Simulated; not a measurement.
Here are 2 structures of CaFCl, each relaxed with r2SCAN. Simulated, non-magnetic, generated structures, which need not be known phases.

Janus 1T monolayer:
```
Ca F Cl
1.0
     3.77649    0.00000    0.00000
    -1.88824    3.27053    0.00000
     0.00000    0.00000   29.53852
Ca F Cl
1 1 1
Direct
  0.00000 0.00000 0.31271
  0.33333 0.66667 0.34158
  0.66667 0.33333 0.25977
```
The sheet repeats along a and b alone.

Janus 2H monolayer:
```
CELL_PARAMETERS angstrom
3.63132 0.00000 0.00000
-1.81566 3.14482 0.00000
0.00000 0.00000 29.96617
ATOMIC_POSITIONS crystal
Ca 0.33333 0.66667 0.30777
F 0.66667 0.33333 0.34339
Cl 0.66667 0.33333 0.24986
```
Two periodic directions, a and b.

Q: Which is lowest in energy with r2SCAN, and by how much?

A: Among these cells the lowest with r2SCAN is Janus 1T monolayer, 195 meV an atom below the next, Janus 2H monolayer. Other structures, not computed here, could lie lower.

Q: Does the order change among the functionals that relaxed these cells?

A: Not for the lowest cell. PBEsol, LDA, PBE agree on the lowest cell. PBEsol: Janus 1T monolayer 0, Janus 2H monolayer 178 meV an atom. LDA: Janus 1T monolayer 0, Janus 2H monolayer 178 meV an atom.

Q: What gaps does HSE06 give on these cells?

A: Janus 1T monolayer: 6.09 d (Γ); Janus 2H monolayer: 5.83 d (Γ) (eV; d direct, i indirect).

Q: What gaps does PBE give on these cells?

A: Janus 1T monolayer: 4.93 d (Γ); Janus 2H monolayer: 4.63 d (Γ) (eV; d direct, i indirect).

The meshes of the hybrids are coarse, so their gaps aren't converged to the digits shown.

For some runs the program warns that the potential is rough where the density is thin, which bears on empty states near the vacuum.

Time and hardware: 16 timed runs behind this (inputs of 3 atoms) took 3.3 s to 2 min of wall time each (median 18 s), on 4 threads of AMD EPYC 9R45 (Zen 5) or Arm Neoverse V1. Among them: PBE band structure (2 runs), 3.3 to 6.6 s each; PBEsol relaxation (2 runs), 11 to 15 s each; PBE relaxation (2 runs), 20 to 27 s each; HSE06 single point (2 runs), 59 s to 2 min each. The times give a sense of scale, and aren't a controlled comparison. The hosts were shared, so the times are rough. The program was a development build.
